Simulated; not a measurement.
The calculation used an electronic-structure code, DFT PBE, scalar-relativistic, plane waves, PAW. All cells share a 420 eV cutoff and Γ-centred k meshes spaced about 0.3 Å⁻¹ or finer (0.25 for metals, 2π included). No spin polarisation.

These are static total energies at zero pressure.

Compare these two cells of Zn₆O, each relaxed at this level.

A.

Space group R-3:H (No. 148). a = 5.112 Å, b = 5.112 Å, c = 13.402 Å, α = 90.00°, β = 90.00°, γ = 120.00°
```json
{"atom": "Zn", "site": "18f", "symmetry": "1", "x": "0.3624", "y": "0.3547", "z": "0.0875"}
{"atom": "O", "site": "3a", "symmetry": "-3.", "x": "0.0000", "y": "0.0000", "z": "0.0000"}
```

B.

Space group R-3m:H (No. 166). a = 5.245 Å, b = 5.245 Å, c = 12.672 Å, α = 90.00°, β = 90.00°, γ = 120.00°
```tsv
atom	site	symmetry	x	y	z
Zn	6c	3m	0.3333	0.6667	0.5112
Zn	9e	.2/m	0.1667	0.3333	0.3333
Zn	3b	-3m	0.3333	0.6667	0.1667
O	3a	-3m	0.0000	0.0000	0.0000
```

Question: Which is lower in energy, and by how much?

Answer: A is lower, by 32 meV/atom. A has space group R-3 (No. 148), 14.4 Å³/atom and no gap on its mesh; B has space group R-3m (No. 166), 14.4 Å³/atom and no gap. Counting Zn atoms around O (those within 1.25 times the shortest such distance or 1.15 times the sum of covalent radii, 1.27 where that leaves under three), A has O 6 and B has O 2. Both come from trial cells of a structure search, whose lowest cell (P3m1, 14.7 Å³/atom) lies 100 meV/atom below the lower of the two.

Trial moments fell under 0.15 μB along the way in R-3 and R-3m; another start might hold them. Cells relaxed within their symmetry can be saddle points. Some structure types and database cells were kept out of the candidates from the start, so a known form may be missing.

Wall times with 7 atoms in the input, where recorded: PBE single point (4 runs), 42 to 51 s each; PBE cell relaxation (3 runs), 57 s to 3.9 min each. They ran on one thread of Arm Neoverse V2. Launch command: `dft run input.yaml --threads 1 --pin off --max-ram 2560MiB --backend cpu --events-out ev --progress --plain --runs-dir out`. This isn't a like-for-like benchmark. The hosts were shared, and the program was a development build.
